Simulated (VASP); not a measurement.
# Mo: convergence, density of states at the Fermi level

Mo, Im-3m (no. 229), 1 atom in the cell. PBE, density of states on a second, denser mesh; PAW potentials Mo_sv (PBE set). VASP 6.6.1.

Wanted: states at the Fermi level within 5 %; Fermi level on the dense mesh within 0.02 eV.

POSCAR:
```
Mo
1.0
   -1.5838089719      1.5838089719      1.5838089719
    1.5838089719     -1.5838089719      1.5838089719
    1.5838089719      1.5838089719     -1.5838089719
Mo
1
Direct
    0.0000000000      0.0000000000      0.0000000000
```

The series start from KSPACING_OPT: 0.14; k mesh: 11 × 11 × 11; Cutoff ENCUT (eV): 400; NEDOS: 3001; KPOINTS_OPT_MODE: 1. Each series keeps the choices made before it, and each single choice may use up half of a tolerance.

## KSPACING_OPT

| KSPACING_OPT | States at the Fermi level (states/eV/atom) | Fermi level on the dense mesh (eV) | Time (s) |
|---|---|---|---|
| 0.4 | 0.5068 | 12.324 | 8.1 |
| 0.28 | 0.5389 | 12.321 | 8.1 |
| 0.2 | 0.5833 | 12.340 | 7.8 |
| 0.14 | 0.5914 | 12.341 | 18 |
| 0.1 | 0.5987 | 12.339 | 41 |
| 0.075 | 0.6009 | 12.340 | 64 |
| 0.06 (reference) | 0.5998 | 12.339 | 187 |

Chosen: 0.14, the loosest value from which every tighter one stays within half of the tolerance.

## k mesh

| k mesh | States at the Fermi level (states/eV/atom) | Fermi level on the dense mesh (eV) | Time (s) |
|---|---|---|---|
| 5 × 5 × 5 | 0.5948 | 12.316 | 16 |
| 7 × 7 × 7 | 0.5923 | 12.334 | 17 |
| 9 × 9 × 9 | 0.5922 | 12.336 | 14 |
| 11 × 11 × 11 | 0.5914 | 12.341 | 18 |
| 13 × 13 × 13 (reference) | 0.5912 | 12.343 | 21 |

Chosen: 7 × 7 × 7.

## Cutoff ENCUT (eV)

| Cutoff ENCUT (eV) | States at the Fermi level (states/eV/atom) | Fermi level on the dense mesh (eV) | Time (s) |
|---|---|---|---|
| 250 | 0.5923 | 12.342 | 8.1 |
| 300 | 0.5923 | 12.342 | 8.9 |
| 350 | 0.5922 | 12.337 | 16 |
| 400 | 0.5923 | 12.334 | 17 |
| 500 | 0.5922 | 12.333 | 19 |
| 600 | 0.5923 | 12.333 | 18 |
| 750 (reference) | 0.5923 | 12.332 | 43 |

Chosen: 250.

## NEDOS

| NEDOS | States at the Fermi level (states/eV/atom) | Fermi level on the dense mesh (eV) | Time (s) |
|---|---|---|---|
| 301 | 0.6244 | 12.339 | 7.2 |
| 1001 | 0.5896 | 12.342 | 8.1 |
| 3001 | 0.5923 | 12.342 | 8.1 |
| 9001 (reference) | 0.5923 | 12.342 | 8.1 |

Chosen: 1001.

## KPOINTS_OPT_MODE

| KPOINTS_OPT_MODE | States at the Fermi level (states/eV/atom) | Fermi level on the dense mesh (eV) | Time (s) |
|---|---|---|---|
| 1 | 0.5896 | 12.342 | 8.1 |
| 2 | 0.5896 | 12.342 | 8.8 |

Chosen: 1; no other choice that stays within half of the tolerance saves 30 % of the time.

## All choices together

| Input | States at the Fermi level (states/eV/atom) | Fermi level on the dense mesh (eV) | Time (s) |
|---|---|---|---|
| program defaults, k points 0.5 per Å apart (naive) | 0.4609 | 12.248 | 1.0 |
| chosen settings | 0.5896 | 12.342 | 8.1 |
| reference settings throughout | 0.5992 | 12.339 | 294 |

The tolerance is met.

## The input

INCAR:
```
SYSTEM = Mo
ALGO     = Normal         ! electronic algorithm
EDIFF    = 1E-6           ! SCF threshold, eV
ENCUT    = 250            ! plane-wave cutoff, eV
GGA      = PE             ! functional
ISMEAR   = -5             ! smearing method
KPAR     = 2            
KPOINTS_OPT_MODE= 1            
KSPACING_OPT= 0.14         
LASPH    = .TRUE.         ! aspherical terms in the spheres
LCHARG   = .FALSE.        ! write CHGCAR
LMAXMIX  = 4              ! l up to which the mixer works
LREAL    = .FALSE.        ! projectors in reciprocal space
LWAVE    = .FALSE.        ! write WAVECAR
NBANDS   = 15             ! bands
NEDOS    = 1001           ! points of the DOS
NELM     = 120            ! most SCF steps
PREC     = Accurate       ! precision mode
SIGMA    = 0.05           ! smearing width, eV
```

KPOINTS:
```
Automatic mesh
0
Gamma
  7 7 7
  0 0 0
```

Commands:
```
cat potpaw_PBE.64/Mo_sv/POTCAR > POTCAR
mpirun -np 2 vasp_std > vasp.out
```

The chosen input took VASP 6.6.1 8.1 s on 2 cores (Intel Xeon Platinum 8488C (Sapphire Rapids)), a shared host.

## An input that fails: no diagonalisation on the second mesh

It runs to its end, but against the unchanged starting input it is off by 54 % in the states at the Fermi level, 24.009 eV in the Fermi level on the dense mesh.

Changes against the starting input:
```
- KPOINTS_OPT_MODE = 1
+ KPOINTS_OPT_MODE = 0
```
